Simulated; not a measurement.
A crystal relaxed with r2SCAN in a PAW code has space group Pmm2 (No. 25) and a = 3.256 Å, b = 6.553 Å, c = 4.622 Å.

```
atom  site       x       y       z
  Ga    2g  0.0000  0.7599  0.9997
  Xx    2h  0.5000  0.7685  0.2356
  Ga    1c  0.5000  0.0000  0.4971
  Xx    1a  0.0000  0.0000  0.7397
  In    1d  0.5000  0.5000  0.4986
  Xx    1b  0.0000  0.5000  0.7940
```

r2SCAN gives a direct gap of 1.26 eV at Γ. The HSE06 gap is direct at Γ: 2.05 eV. The PBE gap is direct at Γ: 0.90 eV. Meshes: r2SCAN 8×4×6, HSE06 4×2×4, PBE 8×4×6. r2SCAN's ε∞ is 6.1, 6.2 and 6.1 along x, y and z.

**Question.** Which element is Xx?
A. P
B. N
C. Bi
D. Sb

**Answer.** B. Xx is N: InGa3N4 as one 8-atom ordering (Pmm2) on the zincblende lattice. Ga is surrounded by 4 N at 1.95–1.98 Å; N is surrounded by 3 Ga at 1.94–1.96 Å and 1 In at 2.14 Å; Ga is surrounded by 4 N at 1.94–1.98 Å; N is surrounded by 4 Ga at 1.98 Å; In is surrounded by 4 N at 2.12–2.14 Å; N is surrounded by 2 Ga at 1.95 Å and 2 In at 2.12 Å.

No spin polarisation and no zero-point or thermal motion; the cell was built from a prototype and may be hypothetical.

Spin-orbit coupling is left out, which matters wherever the heavy atoms make up the band edges.

The meshes of the hybrids are coarse, so their gaps aren't converged to the digits shown.

For a response run the program warns that the ground state's bands aren't all converged, so ε∞ carries an extra error.

Timing: 7 timed runs behind this (inputs of 8 atoms) took 16 s to 2.5 min of wall time each (median 68 s), on 2 threads of AMD EPYC 7R13 (Zen 3), plus one NVIDIA H100 GPU for 3 of the runs. Of these: PBE band structure, 16 s on 2 threads; r2SCAN relaxation, 1.7 min on 2 threads. This isn't a like-for-like benchmark. The hosts were shared, so the times are rough. The program was a development build.
